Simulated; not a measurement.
All numbers below come from DFT PBE, scalar-relativistic, plane waves, PAW. All cells share a 420 eV cutoff and Γ-centred k meshes spaced about 0.3 Å⁻¹ or finer (0.25 for metals, 2π included). No spin polarisation in the final relaxations.

Each of these unrelaxed guesses is relaxed in cell and atoms within its symmetry. A guess keeps its type if space group and coordination stay and the shape of the cell changes little (axis ratios within about 15 %, angles within 6°); the volume may change.

1. Zn6O

Space group I4/mmm (No. 139). a = 6.378 Å, b = 6.378 Å, c = 5.174 Å, α = 90.00°, β = 90.00°, γ = 90.00°
| atom | site | symmetry | x | y | z |
| --- | --- | --- | --- | --- | --- |
| Zn | 4d | -4m2 | 0.0000 | 0.5000 | 0.2500 |
| Zn | 8h | m.2m | 0.8337 | 0.8337 | 0.0000 |
| O | 2b | 4/mmm | 0.0000 | 0.0000 | 0.5000 |

2. Zn6O

Space group R-3:H (No. 148). a = 4.901 Å, b = 4.901 Å, c = 13.485 Å, α = 90.00°, β = 90.00°, γ = 120.00°
```json
{"atom": "Zn", "site": "18f", "symmetry": "1", "x": "0.2950", "y": "0.3026", "z": "0.0768"}
{"atom": "O", "site": "3a", "symmetry": "-3.", "x": "0.0000", "y": "0.0000", "z": "0.0000"}
```

Q: Which keep their type?

A: Guess 2 keeps its type.

| guess | kept | start group | end group | V start (Å³/atom) | V end | b/a and c/a, end over start | nearest neighbours start | nearest neighbours end |
| --- | --- | --- | --- | --- | --- | --- | --- | --- |
| 1 | no | I4/mmm | I4/mmm | 15.0 | 16.9 | 1.00, 0.88 | O 12, Zn 2/10 | O 4, Zn 1/10 |
| 2 | yes | R-3 | R-3 | 13.4 | 14.4 | 1.00, 0.95 | O 6, Zn 1 | O 6, Zn 1 |

Neighbours count within 15 % of an atom's shortest distance; end groups are read at 0.02 Å (0.05 Å in metals).

Cells relaxed within their symmetry can be saddle points.

In counts of neighbours, a slash parts the counts of unlike sites.

Time and hardware: 4 of the runs behind this (PBE cell relaxation; inputs of 7 atoms) needed 35 s to 3.3 min of wall time each, on one thread of Arm Neoverse V2. Launch command: `dft run input.yaml --threads 1 --pin off --max-ram 2560MiB --backend cpu --events-out ev --progress --plain --runs-dir out`. The hosts were shared, and the program was a development build.
